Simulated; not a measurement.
Input and command of a calculation (plane waves; scalar-relativistic PAW potentials unless the input names others):

```yaml
crystal:
  lattice:
    - [0.0, 2.9246483065, 2.9248446719]
    - [2.9243592444, 0.0, 2.9248446719]
    - [2.9243592444, 2.9246483065, 0.0]
  atoms:
    - { symbol: sn, position: [0.0, 0.0, 0.0] }
    - { symbol: S, position: [0.5, 0.5, 0.5] }
basis:
  ecutwfc: 420
kpoints:
  mp_grid: { grid: [10, 10, 10] }
hamiltonian:
  xc: pbe
scf:
  occupations: { method: gaussian, width: 0.02 }
  max_iter: 100
output:
  forces: true
  eigenvalues: true
  stress: true
relax:
  adjacent_minimum: "off"
  f_tol: 0.01
  max_steps: 80
  cell: { stress_tol: 0.05 }
```

```bash
dft run input.yaml --threads 1 --pin off --max-ram 2560MiB --backend cpu --events-out ev --progress --plain --runs-dir out
```

**Question.** What will the program do with this input?

**Answer.** The program refuses it, because of an unknown element (crystal.atoms[0].symbol: "Sn" → "sn"). With the sound run's settings it is accepted.

Abridged log:
```
Error: YAML parse error: error: line 7 column 17: `sn` is not an element symbol (H … Og, case-exact)
 --> <input>:7:17
  |
5 |     - [2.9243592444, 2.9246483065, 0.0]
6 |   atoms:
7 |     - { symbol: sn, position: [0.0, 0.0, 0.0] }
  |                 ^ `sn` is not an element symbol (H … Og, case-exact)
8 |     - { symbol: S, position: [0.5, 0.5, 0.5] }
9 | basis:
  |
```